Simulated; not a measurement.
**Energy ranking of MgCdF4 structures**

These are results of DFT PBE, scalar-relativistic, plane waves, PAW, not measurements. All cells share a 420 eV cutoff and Γ-centred k meshes spaced at most about 0.3 Å⁻¹ (about 0.25 or finer for metals, 2π included). No spin polarisation.

The zero of energy is the elements' standard structures at the same level (F₂ as a molecule); no fitted shifts are applied.

These are static total energies at zero pressure. Larger cells and other orderings weren't all tried, so the list isn't exhaustive. No dispersion correction is applied, so the spacing and binding between layers, chains or molecules are poorly described (F-43m at 24.3 Å³/atom), and this can change margins and order among such cells. Kohn–Sham gaps at this level usually fall short of measured ones. The zero gap of F-43m at 24.3 Å³/atom may come from the functional, which often closes small gaps.

Invented guesses were relaxed alike, and ends that match in structure were merged. ΔE counts from the first row. Coordination counts F atoms around Cd and Mg (those within 1.25 times the shortest such distance or 1.15 times the sum of covalent radii; the shortest distance is added where it is long for a bond). The ends were matched against large subsets of the Crystallography Open Database and the Materials Project, so a missing match doesn't prove that a structure is unreported.

```csv
#,reached from,type and space group,atoms,Å³/atom,coordination,ΔE (meV/atom),gap on mesh (eV),in databases
1,H4BrN type (P-43m),P-43m (No. 215),6,16.8,"Mg 4, Cd 4",0,4.14,no match
2,random cell,P4/mmm (No. 123),6,12.3,"Mg 8, Cd 8",145,2.64,no match
3,TiNbB4 type (P6/mmm),P6/mmm (No. 191),6,11.7,"Mg 12 from 2.6 Å, Cd 12 from 2.6 Å",893,0.00,no match
4,CeCo4Cu type (P-6m2),P-6m2 (No. 187),6,13.9,"Mg 15 from 3.0 Å, Cd 6",1459,0.00,no match
5,random cell,F-43m (No. 216),6,24.3,"Mg 12 from 3.5 Å, Cd 4",1567,0.00,no match
6,HfTaV4 type (F-43m),F-43m (No. 216),6,12.3,"Mg 12 from 2.8 Å, Cd 12 from 2.8 Å",1602,0.00,no match
```

The lowest: Space group P-43m (No. 215), cubic, a = 4.653 Å. Around Mg lie 4 F at 1.89 Å; Cd is surrounded by 4 F at 2.14 Å; F has 1 Mg at 1.89 Å and 1 Cd at 2.14 Å. Its energy over the elements is −2.660 eV/atom. Whether it is stable depends on the other phases of the system, which aren't compared here. An observed structure of this formula, if there is one, may be missing.

```cif
data_structure
_symmetry_space_group_name_H-M 'P-43m'
_symmetry_Int_Tables_number 215
_cell_length_a 4.6526
_cell_length_b 4.6526
_cell_length_c 4.6526
_cell_angle_alpha 90.000
_cell_angle_beta 90.000
_cell_angle_gamma 90.000
_cell_volume 100.72
loop_
_atom_site_label
_atom_site_type_symbol
_atom_site_symmetry_multiplicity
_atom_site_Wyckoff_symbol
_atom_site_fract_x
_atom_site_fract_y
_atom_site_fract_z
_atom_site_occupancy
Mg1 Mg 1 b 0.50000 0.50000 0.50000 1
Cd1 Cd 1 a 0.00000 0.00000 0.00000 1
F1 F 4 e 0.26594 0.26594 0.73406 1
```

The second: Space group P4/mmm (No. 123), tetragonal, a = 5.122 Å, c = 2.816 Å. Mg is surrounded by 8 F at 2.22 Å and 2 Mg at 2.82 Å; around Cd lie 8 F at 2.37 Å and 2 Cd at 2.82 Å; F has 2 Mg at 2.22 Å, 2 Cd at 2.37 Å, 2 F at 2.42 Å and 4 F at 2.70–2.82 Å. Counting F atoms around Cd and Mg, the first has Mg 4, Cd 4 and the second has Mg 8, Cd 8. Cells relaxed within their symmetry can be saddle points.

```cif
data_structure
_symmetry_space_group_name_H-M 'P4/mmm'
_symmetry_Int_Tables_number 123
_cell_length_a 5.1223
_cell_length_b 5.1223
_cell_length_c 2.8165
_cell_angle_alpha 90.000
_cell_angle_beta 90.000
_cell_angle_gamma 90.000
_cell_volume 73.90
loop_
_atom_site_label
_atom_site_type_symbol
_atom_site_symmetry_multiplicity
_atom_site_Wyckoff_symbol
_atom_site_fract_x
_atom_site_fract_y
_atom_site_fract_z
_atom_site_occupancy
Mg1 Mg 1 d 0.50000 0.50000 0.50000 1
Cd1 Cd 1 b 0.00000 0.00000 0.50000 1
F1 F 4 j 0.73657 0.73657 0.00000 1
```

Some structure types and database cells were kept out of the candidates from the start, so a known form may be missing.
